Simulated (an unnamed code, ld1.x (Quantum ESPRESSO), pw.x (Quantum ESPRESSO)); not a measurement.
**Mg (Z = 12): does the TM potential hold in the solid?**

* Element: magnesium
* Generator: ld1.x (Quantum ESPRESSO) 7.5
* Type: norm-conserving Troullier–Martins (Kleinman–Bylander form)
* Functional: PBEsol
* Relativity: scalar-relativistic
* Frozen core: [Ne]
* Valence charge: 2
* Reference configuration: 3s2 3p0
* Partial waves: 3s (bound): rc 2.85 bohr; 3p (bound, empty): rc 3.60 bohr; 3d channel at -0.1 Ry: rc 3.70 bohr
* Local potential: the d channel
* Core correction: none

Atomic tests: cutoffs needed: 6 Ry and 15 Ry (the cutoffs (Ry, on a coarse ladder) from which the occupation-weighted sum of valence levels, in a spherical-Bessel basis at the reference potential, stays within 10 and 1 mRy of its value at 400 Ry); ghost test: no extra level below or beside the all-electron valence levels (s, p, d, f tested) (spherical-Bessel basis up to 400 Ry, 20 bohr box); largest excitation error: +57 meV (all-electron minus pseudo) for 3s0 3p1, out of 5 test configurations.

Crystal test: diamond Mg in pw.x 7.5, no spin, 8³ k-points, Fermi–Dirac smearing 0.01 Ry, cutoffs 35/140 Ry. The reference is all-electron LAPW (unnamed code) with the same functional, mesh and smearing; V0 and B0 come from Birch–Murnaghan fits to the pressures at five volumes. Errors are pseudo minus all-electron; Δ is the rms difference of the E(V) curves that follow from these fits, minima aligned, over ±6 % about the mean V0. Mesh and smearing are coarse, so the numbers serve the comparison and aren't converged zero-temperature values; the lattice is a test structure that the element need not adopt.

All-electron: a0 = 6.780 Å (V0 = 38.96 Å³/atom), B0 = 11.9 GPa.

Problem. How far does the potential miss the all-electron equation of state?

Solution. mean pressure error (GPa): +0.02; a0 (Å): 6.784; a0 error (%): +0.06; B0 error (%): -2.0; Δ (meV/atom): 0.2. The largest radius (3.70 bohr) exceeds half the bond length (2.77 bohr), so the spheres overlap, which is one possible source of error among others.

```json
{"V (Å³/atom)": "37.049", "P all-electron (GPa)": "0.66", "P pseudo (GPa)": "0.67"}
{"V (Å³/atom)": "38.024", "P all-electron (GPa)": "0.30", "P pseudo (GPa)": "0.32"}
{"V (Å³/atom)": "38.999", "P all-electron (GPa)": "-0.01", "P pseudo (GPa)": "0.01"}
{"V (Å³/atom)": "39.974", "P all-electron (GPa)": "-0.29", "P pseudo (GPa)": "-0.27"}
{"V (Å³/atom)": "40.949", "P all-electron (GPa)": "-0.54", "P pseudo (GPa)": "-0.51"}
```

Problem. At the middle volume, how do free energy and pressure move when the wave cutoff is lowered (ecutrho kept at four times it)?

Solution.

```
cutoff (Ry)  shift of F (meV/atom)  shift of P (GPa)
         16                   +2.8             -0.05
         21                   +0.5             +0.00
         28                   +0.3             -0.01
```

The run at the middle volume (29 k-points, 7 iterations) took about 4.7 s on one core of a shared host (Neoverse-V2, 32 threads, 247 GiB, load 9).
